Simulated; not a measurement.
The calculation used an electronic-structure code, DFT PBE, scalar-relativistic, plane waves, PAW. All cells share a 420 eV cutoff and Γ-centred k meshes spaced about 0.3 Å⁻¹ or finer (0.25 for metals, 2π included). No spin polarisation.

These are static total energies at zero pressure.

Compare these two cells of BeH2, each relaxed at this level.

1.

```cif
data_structure
_symmetry_space_group_name_H-M 'P4_2/mcm'
_symmetry_Int_Tables_number 132
_cell_length_a 4.8764
_cell_length_b 4.8764
_cell_length_c 3.9160
_cell_angle_alpha 90.000
_cell_angle_beta 90.000
_cell_angle_gamma 90.000
_cell_volume 93.12
loop_
_atom_site_label
_atom_site_type_symbol
_atom_site_symmetry_multiplicity
_atom_site_Wyckoff_symbol
_atom_site_fract_x
_atom_site_fract_y
_atom_site_fract_z
_atom_site_occupancy
Be1 Be 2 d 0.50000 0.50000 0.25000 1
H1 H 4 i 0.65788 0.65788 0.00000 1
```

2.

```cif
data_structure
_symmetry_space_group_name_H-M 'C2/m'
_symmetry_Int_Tables_number 12
_cell_length_a 3.9159
_cell_length_b 10.0189
_cell_length_c 4.7736
_cell_angle_alpha 90.000
_cell_angle_beta 91.576
_cell_angle_gamma 90.000
_cell_volume 187.21
loop_
_atom_site_label
_atom_site_type_symbol
_atom_site_symmetry_multiplicity
_atom_site_Wyckoff_symbol
_atom_site_fract_x
_atom_site_fract_y
_atom_site_fract_z
_atom_site_occupancy
Be1 Be 4 h 0.50000 0.75001 0.50000 1
H1 H 8 j 0.74461 0.82687 0.33874 1
```

Problem. Which is lower in energy, and by how much?

Solution. They are level within the accuracy (under 1 meV/atom apart). Cell 1 has space group P4_2/mcm (No. 132), 15.5 Å³/atom and a gap of 5.11 eV on its mesh; cell 2 has space group C2/m (No. 12), 15.6 Å³/atom and a gap of 5.03 eV. Counting H atoms around Be (those within 1.25 times the shortest such distance or 1.15 times the sum of covalent radii, 1.27 where that leaves under three), cell 1 and cell 2 both have Be 4. Both come from trial cells of a structure search. The part of the Crystallography Open Database at hand lists BeH2 in space group No. 72, which no cell shown has.

No dispersion correction is applied, so the spacing and binding between layers, chains or molecules are poorly described (P4_2/mcm, C2/m), and this can change margins and order among such cells. Kohn–Sham gaps at this level usually fall short of measured ones. With hydrogen, zero-point motion can shift such differences by 10 meV/atom or more. Cell 1 has imaginary phonons (to 40i cm⁻¹), so it is a saddle point at this level. A kick in its own cell came back all the same. With atoms moved at random, cell 2 came back.

Wall-clock times, where recorded: PBE cell relaxation (2 runs, 6 atoms), 3 to 4.3 s each on one thread; PBE phonon run, 38 s on 3 threads. They ran on Intel Xeon 6975P-C (Granite Rapids). Launch command of the longest: `dft run input.yaml --threads 3 --pin off --max-ram 7680MiB --backend cpu --events-out ev --progress --plain --runs-dir out`. The times give a sense of scale, and aren't a controlled comparison. The hosts were shared, so the times are rough. The program was a development build.
